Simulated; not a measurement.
**V started on a Zn site in zincblende ZnSe, 64 atoms, charge 0**

The calculation used DFT, PBEsol, PAW, plane waves.

Command:

```sh
dft run in.yaml --threads 8 --pin off --max-ram 118750MiB --runs-dir r --events-out ev --progress --plain --backend cuda --devices 0, --max-vram 170GiB
```

The input less its lattice and atoms (starting moments on atoms near the defect: 1 μB in all):

```yaml
crystal:
  symmetry: { detect: false }
kpoints:
  mp_grid: { grid: [1, 1, 1], shift: [0.25, 0.25, 0.25] }
hamiltonian:
  xc: pbesol
magnetization:
  spin_polarized: true
scf:
  occupations: { method: fermi_dirac, width: 0.01 }
relax:
  f_tol: 0.03
  max_steps: 80
  escape_saddle: false
  adjacent_minimum: "off"
output:
  forces: true
  eigenvalues: true
  populations: true
```

Start:

```
Zn V Se
1.0
    11.26675    0.00000    0.00000
     0.00000   11.26675    0.00000
     0.00000    0.00000   11.26675
Zn V Se
31 1 32
Direct
  0.99692 0.99779 0.99987
  0.99878 0.00120 0.50186
  0.00308 0.50102 0.99997
  0.99856 0.49837 0.49856
  0.50011 0.00161 0.00207
  0.50099 0.99729 0.49952
  0.50164 0.50396 0.00013
  0.24806 0.24657 0.99816
  0.24960 0.25094 0.50120
  0.25009 0.74995 0.00542
  0.24769 0.74678 0.50129
  0.74889 0.24942 0.99928
  0.75137 0.24964 0.49920
  0.75048 0.75073 0.99996
  0.75070 0.74863 0.50263
  0.25395 0.99961 0.24885
  0.25169 0.00313 0.75029
  0.25217 0.50278 0.25183
  0.24872 0.49911 0.75214
  0.75049 0.99871 0.25198
  0.75414 0.00141 0.75028
  0.75061 0.50108 0.25010
  0.75399 0.49804 0.74885
  0.00062 0.24593 0.25044
  0.99916 0.25265 0.75140
  0.99896 0.74825 0.25267
  0.00026 0.74817 0.74926
  0.49871 0.24928 0.25207
  0.50182 0.24987 0.74895
  0.50115 0.74854 0.25077
  0.50058 0.75098 0.74914
  0.49843 0.49976 0.49934
  0.12640 0.12373 0.12245
  0.12405 0.12651 0.62539
  0.12646 0.62259 0.12668
  0.12291 0.62376 0.62562
  0.62501 0.12378 0.12359
  0.62471 0.12674 0.62714
  0.62502 0.62033 0.12605
  0.62777 0.62499 0.62482
  0.37579 0.37397 0.12571
  0.37507 0.37703 0.62767
  0.37572 0.87781 0.12769
  0.37212 0.87534 0.62396
  0.87031 0.37756 0.12635
  0.87578 0.37660 0.62346
  0.87511 0.87694 0.12391
  0.87425 0.87541 0.62790
  0.37676 0.12494 0.37527
  0.37277 0.12207 0.87504
  0.37417 0.62671 0.37499
  0.37558 0.62745 0.87333
  0.87547 0.12603 0.37893
  0.87422 0.12465 0.87579
  0.87453 0.62516 0.37702
  0.87709 0.62555 0.87617
  0.12343 0.37743 0.37601
  0.12801 0.37172 0.87479
  0.12590 0.87406 0.37395
  0.12412 0.87623 0.87585
  0.62536 0.37423 0.37857
  0.62656 0.37892 0.87715
  0.62503 0.87328 0.37544
  0.62342 0.87723 0.87509
```

Steps:

```
 step  energy less the first (eV)  largest force component (eV/Å)
start                       0.000                           0.607
    1                      -0.299                           0.167
    2                      -0.345                           0.052
    3                      -0.350                           0.021
```

A structure on the way, about -0.30 eV from the start:

```
Zn V Se
1.0
    11.26675    0.00000    0.00000
     0.00000   11.26675    0.00000
     0.00000    0.00000   11.26675
Zn V Se
31 1 32
Direct
  0.99874 0.99786 0.00033
  0.99953 0.00099 0.50099
  0.00054 0.50109 0.00063
  0.99954 0.49787 0.49889
  0.50124 0.00100 0.00152
  0.49973 0.99860 0.49973
  0.50132 0.50198 0.00044
  0.24808 0.24809 0.99974
  0.24769 0.24888 0.50085
  0.24922 0.75072 0.00253
  0.24867 0.74877 0.50082
  0.74913 0.24987 0.00012
  0.74990 0.25000 0.49834
  0.75063 0.75077 0.00061
  0.75230 0.75065 0.50230
  0.25247 0.99913 0.24936
  0.25255 0.00203 0.75170
  0.24964 0.50060 0.24854
  0.24961 0.49909 0.75157
  0.74968 0.99903 0.25046
  0.75314 0.00124 0.75097
  0.75126 0.49986 0.24852
  0.75351 0.49784 0.75212
  0.00078 0.24772 0.25084
  0.00039 0.25117 0.75117
  0.00017 0.74962 0.25235
  0.00129 0.74922 0.75003
  0.49730 0.24957 0.24984
  0.50132 0.24961 0.74768
  0.50026 0.74972 0.25178
  0.49971 0.75202 0.75295
  0.50240 0.50348 0.50311
  0.12474 0.12411 0.12511
  0.12433 0.12377 0.62646
  0.12429 0.62494 0.12467
  0.12433 0.62381 0.62506
  0.62495 0.12489 0.12497
  0.62535 0.12478 0.62506
  0.62445 0.62439 0.12626
  0.63040 0.62916 0.63064
  0.37447 0.37465 0.12380
  0.37359 0.37476 0.62379
  0.37586 0.87538 0.12582
  0.37402 0.87475 0.62511
  0.87472 0.37418 0.12587
  0.87505 0.37474 0.62501
  0.87540 0.87505 0.12572
  0.87591 0.87606 0.62696
  0.37456 0.12531 0.37546
  0.37566 0.12520 0.87564
  0.37275 0.62337 0.37391
  0.37449 0.62570 0.87579
  0.87446 0.12476 0.37594
  0.87535 0.12578 0.87623
  0.87475 0.62504 0.37559
  0.87636 0.62609 0.87606
  0.12495 0.37537 0.37485
  0.12540 0.37451 0.87604
  0.12508 0.87548 0.37522
  0.12512 0.87563 0.87505
  0.62311 0.37442 0.37476
  0.62449 0.37525 0.87541
  0.62561 0.87444 0.37613
  0.62558 0.87608 0.87605
```

End:

```
Zn V Se
1.0
    11.26675    0.00000    0.00000
     0.00000   11.26675    0.00000
     0.00000    0.00000   11.26675
Zn V Se
31 1 32
Cartesian
  11.2665 11.2616 0.0056
  0.0081 0.0074 5.6352
  0.0048 5.6323 0.0137
  11.2667 5.6272 5.6351
  5.6349 0.0091 0.0136
  5.6320 11.2642 5.6372
  5.6339 5.6323 0.0051
  2.8106 2.8119 0.0007
  2.7978 2.8003 5.6311
  2.8129 8.4479 0.0052
  2.8194 8.4377 5.6312
  8.4442 2.8152 0.0063
  8.4353 2.8232 5.6246
  8.4502 8.4519 0.0136
  8.4902 8.4869 5.6353
  2.8208 11.2597 2.8175
  2.8242 11.2660 8.4555
  2.8034 5.6196 2.8012
  2.8279 5.6216 8.4454
  8.4466 11.2639 2.8201
  8.4571 0.0106 8.4567
  8.4440 5.6214 2.8236
  8.4960 5.6185 8.4992
  11.2650 2.8103 2.8199
  0.0012 2.8157 8.4532
  0.0006 8.4468 2.8293
  0.0145 8.4487 8.4554
  5.6181 2.8067 2.8123
  5.6275 2.8218 8.4385
  5.6249 8.4372 2.8326
  5.6233 8.4908 8.5006
  5.7113 5.7170 5.7173
  1.4057 1.4007 1.4106
  1.4040 1.4006 7.0519
  1.4015 7.0439 1.4101
  1.4084 7.0311 7.0412
  7.0416 1.4055 1.4149
  7.0392 1.4043 7.0394
  7.0378 7.0366 1.4132
  7.1365 7.1325 7.1476
  4.2180 4.2169 1.4007
  4.2232 4.2202 6.9985
  4.2274 9.8478 1.4107
  4.2225 9.8487 7.0407
  9.8550 4.2191 1.4116
  9.8525 4.2166 7.0400
  9.8585 9.8544 1.4173
  9.8797 9.8752 7.0546
  4.2175 1.3982 4.2265
  4.2271 1.4097 9.8571
  4.2178 6.9941 4.2248
  4.2200 7.0347 9.8607
  9.8508 1.4051 4.2279
  9.8595 1.4105 9.8663
  9.8516 7.0338 4.2286
  9.8775 7.0511 9.8817
  1.4006 4.2160 4.2214
  1.4065 4.2256 9.8574
  1.4094 9.8531 4.2293
  1.4117 9.8574 9.8616
  6.9963 4.2262 4.2260
  7.0355 4.2184 9.8570
  7.0375 9.8500 4.2282
  7.0525 9.8789 9.8816
```

Self-consistency was reached.

Time: 9.1 s of wall time on one NVIDIA GB200 with 8 processor threads, on a host shared with other runs; peak host memory 2.3 GiB.

How much energy did the relaxation gain, and which atom moved most?

0.35 eV in 3 steps, from a start with small random displacements; atom 32 (V) moved 0.16 Å, the median atom 0.04 Å (drift of the whole cell removed).

The moment started at 1 μB and ended at 3.0 μB; no other spin state is shown. The one k point has no symmetry partners, which can distort the end along one axis.
